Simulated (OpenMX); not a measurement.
ZrO:

```
CELL_PARAMETERS angstrom
1.82664 -2.91885 0.00000
1.82664 2.91885 0.00000
0.00000 0.00000 2.61994
ATOMIC_POSITIONS crystal
Zr 0.00000 0.00000 0.00000
O 0.50000 0.50000 0.00000
```

The cell was built by a generator and needn't be a form met in nature.

Base run:

- Program: OpenMX 3.8.5
- Functional: PBE
- Potentials or basis: OpenMX 2013 PBE set, Zr7.0-s3p2d1, O6.0-s2p2, grid cutoff 400 Ry
- k mesh: 7 × 7 × 7
- Occupations: fermi-dirac, width 0.05 eV
- Spin: no spin polarisation

Its results: pressure 76.0 GPa.

The run is repeated on the same cell with these changes: potentials or basis from OpenMX 2013 PBE set, Zr7.0-s3p2d1, O6.0-s2p2, grid cutoff 400 Ry to OpenMX 2013 PBE set, Zr7.0-s3p2d2, O6.0-s2p2d1, grid cutoff 400 Ry. What comes out?

Pressure 73.4 GPa.

Caveats: the pressure on the cell as given is tens of GPa; the basis of atomic orbitals isn't converged, which shifts pressures, moduli and gaps.

Timing: of two timed runs behind this (PBE band structure; inputs of 2 atoms), the shorter took 59 s of wall time and the longer 1.7 min, on one thread of AMD EPYC 7R43 (Zen 3). Launch command: `openmx ZrO.dat -nt 1 > ZrO.std`. The hosts were shared with other jobs.
